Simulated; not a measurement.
**Is this Ca3P2 structure a true minimum?**

The structure comes from a proposed guess, relaxed at this level; another structure or a mixture of phases may lie lower.

All numbers below come from DFT PBE, scalar-relativistic, plane waves, PAW. Settings: cutoff 420 eV, Γ-centred mesh 6×6×6 on the computed 10-atom cell, Gaussian smearing of 0.02 eV; no spin polarisation.

The cell below (10 atoms, space group R-3c (No. 167)) is relaxed within its symmetry.

```
CELL_PARAMETERS angstrom
3.64181 2.10260 6.32988
-3.64181 2.10260 6.32988
0.00000 -4.20520 6.32988
ATOMIC_POSITIONS crystal
Ca 0.04213 0.75000 0.45787
Ca 0.75000 0.45787 0.04213
Ca 0.45787 0.04213 0.75000
Ca 0.54213 0.95787 0.25000
Ca 0.25000 0.54213 0.95787
Ca 0.95787 0.25000 0.54213
P 0.35567 0.35567 0.35567
P 0.14433 0.14433 0.14433
P 0.64433 0.64433 0.64433
P 0.85567 0.85567 0.85567
```

For the test it was strained at random (σ = 1.5 % a component), the atoms were moved at random (σ = 0.10 Å), and all was relaxed again on a coarse 3×3×3 mesh (in the run’s order of axes) with 0.10 eV smearing, with no symmetry imposed.

Question: Is the structure stable against such a distortion?

Answer: It returns, within 1 meV/atom of the unmoved cell on that mesh and with the same symmetry when read at 0.1 Å (P-1 at 0.01 Å, so small strains and shifts remain). No instability shows in this cell; modes of other wave vectors, which need another repeat, aren't tested.

Wall times with 10 atoms in the input, where recorded: PBE single point, 3.5 s; PBE cell relaxation (2 runs), 43 to 75 s each. They ran on one thread of Intel Xeon 6975P-C (Granite Rapids). Launch command: `dft run input.yaml --threads 1 --pin off --max-ram 2560MiB --backend cpu --events-out ev --progress --plain --runs-dir out`. This isn't a like-for-like benchmark. The hosts were shared, so the times are rough. The program was a development build.
